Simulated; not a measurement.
Theory: DFT PBE, scalar-relativistic, plane waves, PAW. Settings: cutoff 420 eV, Γ-centred meshes spaced at most about 0.3 Å⁻¹, and about 0.25 Å⁻¹ or finer for metals (2π included), Gaussian smearing. No spin polarisation.

Each guess is relaxed in cell and atoms at zero pressure, on a coarse mesh first where it starts far from rest and then on a converged one. The steps can't lower the symmetry of the start, but it can rise. Energies are static (0 K, no zero-point motion).

Two unrelaxed guesses for Ga2BAs3:

Guess 1.

```cif
data_structure
_symmetry_space_group_name_H-M 'P3m1'
_symmetry_Int_Tables_number 156
_cell_length_a 3.8003
_cell_length_b 3.8003
_cell_length_c 9.3087
_cell_angle_alpha 90.000
_cell_angle_beta 90.000
_cell_angle_gamma 120.000
_cell_volume 116.43
loop_
_atom_site_label
_atom_site_type_symbol
_atom_site_symmetry_multiplicity
_atom_site_Wyckoff_symbol
_atom_site_fract_x
_atom_site_fract_y
_atom_site_fract_z
_atom_site_occupancy
Ga1 Ga 1 b 0.33333 0.66667 0.00000 1
Ga2 Ga 1 c 0.66667 0.33333 0.66667 1
B1 B 1 a 0.00000 0.00000 0.33333 1
As1 As 1 c 0.66667 0.33333 0.91667 1
As2 As 1 a 0.00000 0.00000 0.58333 1
As3 As 1 b 0.33333 0.66667 0.25000 1
```

Guess 2.

```cif
data_structure
_symmetry_space_group_name_H-M 'P6/mmm'
_symmetry_Int_Tables_number 191
_cell_length_a 4.2771
_cell_length_b 4.2771
_cell_length_c 7.9390
_cell_angle_alpha 90.000
_cell_angle_beta 90.000
_cell_angle_gamma 120.000
_cell_volume 125.77
loop_
_atom_site_label
_atom_site_type_symbol
_atom_site_symmetry_multiplicity
_atom_site_Wyckoff_symbol
_atom_site_fract_x
_atom_site_fract_y
_atom_site_fract_z
_atom_site_occupancy
Ga1 Ga 2 c 0.33333 0.66667 0.00000 1
B1 B 1 a 0.00000 0.00000 0.00000 1
As1 As 2 d 0.33333 0.66667 0.50000 1
As2 As 1 b 0.00000 0.00000 0.50000 1
```

Task: Which guess leads to the lower structure, and by how much?

Result: Guess 1 ends lower, by 0.63 eV/atom. Guess 1: P3m1 at 19.4 Å³/atom → P3m1 at 20.4 Å³/atom; Guess 2: P6/mmm at 21.0 Å³/atom → P6/mmm at 17.2 Å³/atom. Counting As atoms around B and Ga (those within 1.25 times the shortest such distance or 1.15 times the sum of covalent radii; a plus sign parts nearer from farther groups; the shortest distance is added where it is long for a bond), the end of guess 1 has Ga 4, B 1+3 and the end of guess 2 has Ga 2, B 2 from 2.6 Å. End of guess 1. Conventional cell: a = 3.848 Å, c = 9.523 Å. Ga on its first site has 4 As at 2.41–2.48 Å; B is surrounded by 1 As at 2.08 Å and 3 As at 2.31 Å; As on its first site has 4 Ga at 2.41–2.46 Å; 3 more sites not described. End of guess 2. Conventional cell: a = 4.815 Å, c = 5.136 Å. Ga is surrounded by 2 As at 2.57 Å, 3 B at 2.78 Å and 3 Ga at 2.78 Å; B is surrounded by 2 As at 2.57 Å and 6 Ga at 2.78 Å; around As on a site of symmetry -6m2 lie 2 Ga at 2.57 Å and 6 As at 2.78 Å; 1 more site not described.

Ends held by symmetry can be saddle points. Neither end is the lowest form computed: that has Ga and B ordered on zinc blende sites, space group I-4m2 (No. 119) and lies 22 meV/atom below the better end. Some candidate types were left out of the draw beforehand, so a known form may be missing.
